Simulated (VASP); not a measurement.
# MgS in VASP: work function with LDA

Aim: the work function of MgS with LDA.

Program: VASP 6.6.1. These are calculated values, not measurements. Logs are shortened: lines on timing, memory, paths and dates and some standing lists are left out, and cuts for length are marked.

### Step 1. The structure

The cell holds a slab with vacuum, 16 atoms: a = 3.619 Å, b = 5.118 Å, c = 26.666 Å, α = 90.00°, β = 90.00°, γ = 90.00°.

The cell was built by a generator and needn't be a form met in nature.

### Step 2. Work function, LDA

File INCAR:

```
PREC = Accurate
ENCUT = 520
EDIFF = 1E-6
ISMEAR = 0
SIGMA = 0.03
LREAL = False
LASPH = True
NELM = 100
ALGO = Normal
ISIF = 2
LWAVE = False
LCHARG = True
LDIPOL = True
IDIPOL = 3
DIPOL = 0.5 0.5 0.500
GGA = CA
LVHAR = True
LVACPOTAV = True
KPAR = 4
```

File KPOINTS:

```
Automatic mesh
0
Gamma
  7 5 1
```

File POSCAR:

```
MgS                                     
1.0
    3.6188452300      0.0000000000      0.0000000000
    0.0000000000      5.1178200000      0.0000000000
    0.0000000000      0.0000000000     26.6659635400
  Mg              S             
     8     8
Direct
     0.0000000000000000    0.0000000000000000    0.2711433447777086
     0.5000000000000000    0.5000000000000000    0.3238910743382065
     0.0000000000000000    0.0000000000000000    0.4012215185587558
     0.5000000000000000    0.5000000000000000    0.4638208535821676
     0.0000000000000000    0.0000000000000000    0.5361791464178324
     0.5000000000000000    0.5000000000000000    0.5987784814412441
     0.0000000000000000    0.0000000000000000    0.6761089256617936
     0.5000000000000000    0.5000000000000000    0.7288566552222915
     0.0000000000000000    0.5000000000000000    0.2599144453668387
     0.5000000000000000    0.0000000000000000    0.3314596436622539
     0.0000000000000000    0.5000000000000000    0.3970343288251509
     0.5000000000000000    0.0000000000000000    0.4669768024762144
     0.0000000000000000    0.5000000000000000    0.5330231975237852
     0.5000000000000000    0.0000000000000000    0.6029656711748493
     0.0000000000000000    0.5000000000000000    0.6685403563377461
     0.5000000000000000    0.0000000000000000    0.7400855546331613
```

Potentials or basis: VASP PAW LDA potentials, release 64 (Mg, S).

Run with:

```sh
$ cat potpaw_LDA.64/Mg/POTCAR potpaw_LDA.64/S/POTCAR > POTCAR
$ mpirun -np 4 vasp_std > vasp.out
```

OUTCAR:

```text
PREC = Accurate
   ENCUT = 520
   EDIFF = 1E-6
   ISMEAR = 0
   LREAL = False
   LASPH = True
   NELM = 100
   ISIF = 2
   GGA = CA

 ion  position               nearest neighbor table
   1  0.000  0.000  0.271-  10 2.42  10 2.42   9 2.58   9 2.58   2 3.44   2 3.44   2 3.44   2 3.44
                             3 3.47
   2  0.500  0.500  0.324-   9 2.49   9 2.49  10 2.57  10 2.57  11 2.66  11 2.66   1 3.44   1 3.44
                             1 3.44   1 3.44
   3  0.000  0.000  0.401-  12 2.52  12 2.52  11 2.56  11 2.56  10 2.60  10 2.60   1 3.47   4 3.55
                             4 3.55   4 3.55   4 3.55   5 3.60
   4  0.500  0.500  0.464-  11 2.54  11 2.54  12 2.56  12 2.56  13 2.58  13 2.58   3 3.55   3 3.55
                             3 3.55   3 3.55   6 3.60
   5  0.000  0.000  0.536-  14 2.54  14 2.54  13 2.56  13 2.56  12 2.58  12 2.58   6 3.55   6 3.55
                             6 3.55   6 3.55   3 3.60
   6  0.500  0.500  0.599-  13 2.52  13 2.52  14 2.56  14 2.56  15 2.60  15 2.60   8 3.47   5 3.55
                             5 3.55   5 3.55   5 3.55   4 3.60
   7  0.000  0.000  0.676-  16 2.49  16 2.49  15 2.57  15 2.57  14 2.66  14 2.66   8 3.44   8 3.44
                             8 3.44   8 3.44
   8  0.500  0.500  0.729-  15 2.42  15 2.42  16 2.58  16 2.58   7 3.44   7 3.44   7 3.44   7 3.44
                             6 3.47
   9  0.000  0.500  0.260-   2 2.49   2 2.49   1 2.58   1 2.58
  10  0.500  0.000  0.331-   1 2.42   1 2.42   2 2.57   2 2.57   3 2.60   3 2.60
  11  0.000  0.500  0.397-   4 2.54   4 2.54   3 2.56   3 2.56   2 2.66   2 2.66
  12  0.500  0.000  0.467-   3 2.52   3 2.52   4 2.56   4 2.56   5 2.58   5 2.58
  13  0.000  0.500  0.533-   6 2.52   6 2.52   5 2.56   5 2.56   4 2.58   4 2.58
  14  0.500  0.000  0.603-   5 2.54   5 2.54   6 2.56   6 2.56   7 2.66   7 2.66
  15  0.000  0.500  0.669-   8 2.42   8 2.42   7 2.57   7 2.57   6 2.60   6 2.60
  16  0.500  0.000  0.740-   7 2.49   7 2.49   8 2.58   8 2.58

  LATTYP: Found a simple orthorhombic cell.
 ALAT       =     3.6188452300
 B/A-ratio  =     1.4142135612
 C/A-ratio  =     7.3686388462

  Lattice vectors:

 A1 = (   3.6188452300,   0.0000000000,   0.0000000000)
 A2 = (   0.0000000000,   5.1178200000,   0.0000000000)
 A3 = (   0.0000000000,   0.0000000000,  26.6659635400)

Analysis of symmetry for initial positions (statically):
=====================================================================
 Subroutine PRICEL returns:
 Original cell was already a primitive cell.

 Routine SETGRP: Setting up the symmetry group for a
 simple orthorhombic supercell.

 Subroutine GETGRP returns: Found  8 space group operations
 (whereof  4 operations were pure point group operations)
 out of a pool of  8 trial point group operations.

The static configuration has the point symmetry C_2v.
 The point group associated with its full space group is D_2h.

Analysis of symmetry for dynamics (positions and initial velocities):
=====================================================================
 Subroutine PRICEL returns:
 Original cell was already a primitive cell.

 Routine SETGRP: Setting up the symmetry group for a
 simple orthorhombic supercell.

 Subroutine GETGRP returns: Found  8 space group operations
 (whereof  4 operations were pure point group operations)
 out of a pool of  8 trial point group operations.

The dynamic configuration has the point symmetry C_2v.
 The point group associated with its full space group is D_2h.

 Subroutine INISYM returns: Found  8 space group operations
 (whereof  4 operations are pure point group operations),
 and found     1 'primitive' translations

----------------------------------------------------------------------------------------

                                     Primitive cell

  volume of cell :     493.8696

  direct lattice vectors                    reciprocal lattice vectors
     3.618845230  0.000000000  0.000000000     0.276331243  0.000000000  0.000000000
     0.000000000  5.117820000  0.000000000     0.000000000  0.195395696  0.000000000
     0.000000000  0.000000000 26.665963540     0.000000000  0.000000000  0.037500989

  length of vectors
     3.618845230  5.117820000 26.665963540     0.276331243  0.195395696  0.037500989

  position of ions in fractional coordinates (direct lattice)
     0.000000000  0.000000000  0.271143345
     0.500000000  0.500000000  0.323891074
     0.000000000  0.000000000  0.401221519
[... 47 lines left out ...]

  Length of vectors
     0.039475892  0.039079139  0.037500989

  Shift w.r.t. Gamma in fractional coordinates (k-lattice)
     0.000000000  0.000000000  0.000000000

 Subroutine IBZKPT returns following result:
 ===========================================

 Found     12 irreducible k-points:

 Following reciprocal coordinates:
            Coordinates               Weight
  0.000000  0.000000  0.000000      1.000000
  0.142857  0.000000  0.000000      2.000000
  0.285714  0.000000  0.000000      2.000000
  0.428571  0.000000  0.000000      2.000000
  0.000000  0.200000  0.000000      2.000000
  0.142857  0.200000  0.000000      4.000000
  0.285714  0.200000  0.000000      4.000000
  0.428571  0.200000  0.000000      4.000000
  0.000000  0.400000  0.000000      2.000000
  0.142857  0.400000  0.000000      4.000000
  0.285714  0.400000  0.000000      4.000000
  0.428571  0.400000  0.000000      4.000000
   k-points           NKPTS =     12   k-points in BZ     NKDIM =     12   number of bands    NBANDS=     41
   number of dos      NEDOS =    301   number of ions     NIONS =     16
   total plane-waves  NPLWV = 224000
   dimension x,y,z NGX =    28 NGY =   40 NGZ =  200
   dimension x,y,z NGXF=    56 NGYF=   80 NGZF=  400
   ions per type =               8   8
   NGX,Y,Z   is equivalent  to a cutoff of  12.86, 12.99, 12.47 a.u.
   NGXF,Y,Z  is equivalent  to a cutoff of  25.73, 25.99, 24.94 a.u.
 SYSTEM =  unknown system
   PREC   = accura    normal or accurate (medium, high low for compatibility)
   ISTART =      0    job   : 0-new  1-cont  2-samecut
   ICHARG =      2    charge: 1-file 2-atom 10-const
   ISPIN  =      1    spin polarized calculation?
   LNONCOLLINEAR =      F non collinear calculations
   LSORBIT =      F    spin-orbit coupling
   LASPH  =      T    aspherical Exc in radial PAW
   ENCUT  =  520.0 eV  38.22 Ry    6.18 a.u.   6.73  9.52 49.58*2*pi/ulx,y,z
   NELM   =    100;   NELMIN=  2; NELMDL= -5     # of ELM steps
   EDIFF  = 0.1E-05   stopping-criterion for ELM
   LREAL  =      F    real-space projection
   EDIFFG = 0.1E-04   stopping-criterion for IOM
   NSW    =      0    number of steps for IOM
   IBRION =     -1    ionic relax: 0-MD 1-quasi-New 2-CG
   NFREE  =      0    steps in history (QN), initial steepest desc. (CG)
   ISIF   =      2    stress and relaxation
   ISYM   =      2    0-nonsym 1-usesym 2-fastsym
   POTIM  = 0.5000    time-step for ionic-motion
   TEBEG  =    0.0;   TEEND  =   0.0 temperature during run
   PSTRESS=    0.0 pullay stress
   NELECT =      64.0000    total number of electrons
   NUPDOWN=      -1.0000    fix difference up-down
   EMIN   =  10.00;   EMAX   =-10.00  energy-range for DOS
   EFERMI =   0.00;   METHOD = LEGACY
   ISMEAR =     0;   SIGMA  =   0.03  broadening in eV -4-tet -1-fermi 0-gaus
   EFERMI_NEDOS =   21; number of points for ismear=-14 and -15
   IALGO  =     38    algorithm
   IMIX   =      4    mixing-type and parameters
     AMIX     =   0.40;   BMIX     =  1.00
     AMIX_MAG =   1.60;   BMIX_MAG =  1.00
  volume/ion in A,a.u.               =      30.87       208.30
  Fermi-wavevector in a.u.,A,eV,Ry     =   0.828446  1.565535  9.337982  0.686322
  Thomas-Fermi vector in A             =   1.940823
   LORBIT       =      0    0 simple, 1 ext, 2 COOP (PROOUT), +10 PAW based schemes
   GGA     = CA    functional components
   LHFCALC =     F    Hartree Fock is set to
   AEXX    =    0.0000 exact exchange contribution
   IVDW    =     0    specifies the selected vdW correction
   LEPSILON=     F    determine dielectric tensor
   LRPA    =     F    only Hartree local field effects (RPA)
 non-spin polarized calculation
 Gauss-broadening in eV      SIGMA  =   0.03
  energy-cutoff  :      520.00
  volume of cell :      493.87
 maximum number of plane-waves:     13377
 NGX is ok and might be reduce to    28
   NGX = 13   NGY = 19   NGZ = 99

 dipolmoment           0.000000      0.000000     -0.000000 electrons x Angstroem

 number of electron      63.9999993 magnetization

 dipolmoment           0.000000      0.000000      0.000000 electrons x Angstroem

 Free energy of the ion-electron system (eV)
  ---------------------------------------------------
  ext. energy  EPLUGINS =         0.00000000
  ---------------------------------------------------
  free energy    TOTEN  =       -74.09475101 eV

  energy without entropy =      -74.09475101  energy(sigma->0) =      -74.09475101

 E-fermi :   0.2393     XC(G=0):  -6.1427

 val. band max:        0.1045019077   @ k =   0.0000   0.0000   0.0000
 cond. band min:       1.8277896272   @ k =   0.0000   0.0000   0.0000
 fundamental gap:      1.7232877195
 Fermi energy:         0.2392555686

 k-point     1 :       0.0000    0.0000    0.0000
  band No.  band energies     occupation
      1     -13.2531      2.00000
      2     -13.0413      2.00000
      3     -12.6491      2.00000
      4     -11.9836      2.00000
      5     -11.4874      2.00000
      6     -11.4112      2.00000
[... 517 lines left out ...]
     40       4.8051      0.00000
     41       5.0416      0.00000

------------------------ aborting loop because EDIFF is reached ----------------------------------------

  FORCE on cell =-STRESS in cart. coord.  units (eV):
  Direction    XX          YY          ZZ          XY          YZ          ZX
  --------------------------------------------------------------------------------------
  -------------------------------------------------------------------------------------
  Total        3.7099079     -8.4881106     -0.2632971      0.0000000      0.0000000      0.0000000
  in kB       12.0354244    -27.5365366     -0.8541702      0.0000000      0.0000000      0.0000000
  external PRESSURE =      -5.4517608 kB  Pullay stress =       0.0000000 kB

 VOLUME and BASIS-vectors are now :
 -----------------------------------------------------------------------------
  energy-cutoff  :      520.00
  volume of cell :      493.87
      direct lattice vectors                 reciprocal lattice vectors
     3.618845230  0.000000000  0.000000000     0.276331243  0.000000000  0.000000000
     0.000000000  5.117820000  0.000000000     0.000000000  0.195395696  0.000000000
     0.000000000  0.000000000 26.665963540     0.000000000  0.000000000  0.037500989

 POSITION                                       TOTAL-FORCE (eV/Angst)
 -----------------------------------------------------------------------------------
      0.00000      0.00000      7.23030         0.000000      0.000000      0.001611
      1.80942      2.55891      8.63687         0.000000      0.000000      0.003322
      0.00000      0.00000     10.69896         0.000000      0.000000     -0.002732
      1.80942      2.55891     12.36823         0.000000      0.000000     -0.005648
      0.00000      0.00000     14.29773         0.000000      0.000000      0.005648
      1.80942      2.55891     15.96701         0.000000      0.000000      0.002732
[... 8 lines left out ...]
      0.00000      2.55891     17.82727         0.000000      0.000000     -0.008479
      1.80942      0.00000     19.73509         0.000000      0.000000     -0.007683
 -----------------------------------------------------------------------------------
    total drift:                               -0.000000      0.000000      0.000000

  FREE ENERGIE OF THE ION-ELECTRON SYSTEM (eV)
  ---------------------------------------------------
  free  energy   TOTEN  =       -74.0947510084 eV

  energy  without entropy=      -74.0947510084  energy(sigma->0) =      -74.09475101

 vacuum level on the upper side and lower side of the slab         5.327         5.327
```

Run time: 89 s. Hardware: 4 MPI ranks of Intel Xeon 6975P-C (Granite Rapids), shared host; peak memory 0.49 GiB.

What came out:

```yaml
Free_energy: -74.0948 eV
Largest_force: 0.008 eV/Å
Band_gap_on_the_k_mesh: 1.72 eV, direct
Ionisation_potential_of_the_upper_face: 5.22 eV
```

Forces on the atoms (eV/Å):
```
Mg   0.000  0.000  0.002
Mg   0.000  0.000  0.003
Mg   0.000  0.000 -0.003
Mg   0.000  0.000 -0.006
Mg   0.000  0.000  0.006
Mg   0.000  0.000  0.003
Mg   0.000  0.000 -0.003
Mg   0.000  0.000 -0.002
S    0.000  0.000  0.008
S    0.000  0.000  0.008
S    0.000  0.000  0.000
S    0.000  0.000 -0.001
S    0.000  0.000  0.001
S    0.000  0.000  0.000
S    0.000  0.000 -0.008
S    0.000  0.000 -0.008
```
